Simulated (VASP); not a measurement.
# SiH₂Se₂: constrained RPA: how the levels kept from screening move one pair's Coulomb integrals

SiH₂Se₂, molecule in box, 5 atoms in the cell. PBE, constrained RPA for the effective Coulomb interaction; PAW potentials Si_GW, Se_GW, H_GW (PBE set).

Room added around the molecule (Å): 8; Target states: HOMO and LUMO; Empty bands asked for: 382; Cutoff of the response function (eV): 80.

## Input

INCAR.step1:
```
SYSTEM = SiH2Se2
ENCUT = 420
PREC = Accurate
ISMEAR = -1
SIGMA = 0.02
LASPH = .True.
EDIFF = 1E-7
GGA = PE
ALGO = Normal
NELM = 150
LWAVE = .True.
LCHARG = .False.
```

INCAR.step2, as INCAR.step1 but for:
```
- NELM = 150
+ NELM = 40
+ NELMIN = 12
+ NBANDS = 391
+ LOPTICS = .True.
```

INCAR.step3:
```
SYSTEM = SiH2Se2
ENCUT = 420
PREC = Accurate
ISMEAR = -1
SIGMA = 0.02
LASPH = .True.
GGA = PE
ALGO = CRPA
NBANDS = 392
ENCUTGW = 80
PRECFOCK = Fast
LOCALIZED_BASIS = BLOCH
LWAVE = .False.
LCHARG = .False.
NTARGET_STATES = 9 10
```

INCAR.step4, as INCAR.step3 but for:
```
+ NCRPA_BANDS = 9 10
```

INCAR.step5 to INCAR.step6 change the same tag again: NCRPA_BANDS = 8 9 10 11, 7 8 9 10 11 12.

KPOINTS:
```
k-points
0
Gamma
  1 1 1
```

POSCAR:
```
SiH2Se2
1.0
   10.9700000000      0.0000000000      0.0000000000
    0.0000000000     10.8800000000      0.0000000000
    0.0000000000      0.0000000000     10.6500000000
Si Se H
1 2 2
Direct
    0.4937146700      0.5157950300      0.4419014000
    0.5896399300      0.4816314300      0.6242770000
    0.6354466700      0.3677619500      0.4344647800
    0.3645533300      0.4782215100      0.4323521100
    0.5199863300      0.6322380500      0.3757230000
```

Commands (each step's output is kept before the next begins):
```
cat potpaw_PBE.64/Si_GW/POTCAR potpaw_PBE.64/Se_GW/POTCAR potpaw_PBE.64/H_GW/POTCAR > POTCAR
cp INCAR.step1 INCAR
mpirun -np 4 vasp_std > vasp.out
cp INCAR.step2 INCAR
mpirun -np 4 vasp_std > vasp.out
cp INCAR.step3 INCAR
mpirun -np 4 vasp_std > vasp.out
rm WFULL*.tmp
cp INCAR.step4 INCAR
mpirun -np 4 vasp_std > vasp.out
rm WFULL*.tmp
cp INCAR.step5 INCAR
mpirun -np 4 vasp_std > vasp.out
rm WFULL*.tmp
cp INCAR.step6 INCAR
mpirun -np 4 vasp_std > vasp.out
```

## Result

- Smallest screened Coulomb mean in the table (eV): 6.18
- Largest (eV): 6.29

The same integrals with different levels kept from screening:

| Transitions left out of the screening | Number of target states | Screened Coulomb mean (eV) | Screened exchange between states (eV) | Bare exchange between states (eV) |
|---|---|---|---|---|
| nothing | 2 | 6.18 | 0.18 | 0.34 |
| HOMO and LUMO (bands 9 to 10) | 2 | 6.18 | 0.26 | 0.34 |
| HOMO-1 to LUMO+1 (bands 8 to 11) | 2 | 6.18 | 0.26 | 0.34 |
| HOMO-2 to LUMO+2 (bands 7 to 12) | 2 | 6.29 | 0.26 | 0.34 |

Target levels:

| Band | Energy (eV) | Occupation |
|---|---|---|
| 9 | -4.65 | 1.00 |
| 10 | -2.68 | 0.00 |

VASP 6.6.1 took 237 s on 4 cores (Intel Xeon Platinum 8259CL @ 2.50GHz (Skylake/Cascade Lake)), a shared host.
